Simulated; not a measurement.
## Ra2HN (space group R-3m, from a cell of Ba2HN)

Computed with an electronic-structure code (plane waves, PAW, 600 eV cutoff): PBE, scalar-relativistic, no spin polarisation, Γ-centred 6×6×6 mesh, 0.05 eV Gaussian smearing; PAW files: the program's generated set soft_2.

```xyz
4
Lattice="2.0746 1.1978 7.1372 -2.0746 1.1978 7.1372 0.0000 -2.3955 7.1372" Properties=species:S:1:pos:R:3 pbc="T T T"
Ra    0.0000    0.0000    5.1346
Ra    0.0000    0.0000   16.2768
H     0.0000    0.0000    0.0000
N     0.0000    0.0000   10.7057
```

The cell came from substitution into a structure type; whether the compound takes it is for experiment to say.

The geometry was relaxed with PBE and stays fixed; the gap of the first row includes a band path, the others are on their meshes. A negative pressure means that the level wants a smaller cell.

```
level  k-mesh  gap (eV)  P (GPa)  rough cost (core-min)
  PBE   6×6×6      0.87      0.0                      –
```

One more run on this cell gave a gap of 0.72 eV, a pressure of -3.2 GPa. Which level was it?
A. LDA (6×6×6)
B. PBE with spin–orbit coupling (6×6×6)
C. PBEsol (6×6×6)
D. r²SCAN (6×6×6)

A.

One more run on this cell gave a gap of 0.76 eV, a pressure of -2.0 GPa. Which level was it?
A. r²SCAN (6×6×6)
B. LDA (6×6×6)
C. PBEsol (6×6×6)
D. PBE with spin–orbit coupling (6×6×6)

C.

The levels offered and not asked for:
```tsv
level	k-mesh	gap (eV)	P (GPa)	rough cost (core-min)
r²SCAN	6×6×6	1.22	-0.4	0.28
PBE with spin–orbit coupling	6×6×6	0.80	-0.2	1
```

**Reading the ladder.**

To first order a pressure P at this geometry moves the equilibrium volume by ΔV/V ≈ P/B0, with B0 = 29 GPa from PBE's equation of state: PBE with spin–orbit coupling −0.24/29.3 = −0.8 %, about 26.4 Å³/atom; r²SCAN −0.44/29.3 = −1.5 %, about 26.2 Å³/atom; PBEsol −1.97/29.3 = −6.7 %, about 24.8 Å³/atom; LDA −3.21/29.3 = −11.0 %, about 23.7 Å³/atom (from 26.60). These are estimates, not relaxations, and those over 6 % overshoot where the cell shrinks, since it stiffens.

The pressures rise from LDA over PBEsol to PBE. The gradient terms favour an uneven density and so weaken the binding; PBEsol's are smaller than PBE's, and LDA has none.

Spin–orbit coupling narrows the gap on the mesh by 0.07 eV: it mixes and splits the levels near the band edges, and the outer parts move into the gap.

Semilocal functionals underestimate band gaps, commonly by a third or more.

Pressures are a third of the stress tensor's trace; costs are rough, on shared cores (Intel(R) Xeon(R) Platinum 8488C (Sapphire Rapids)).
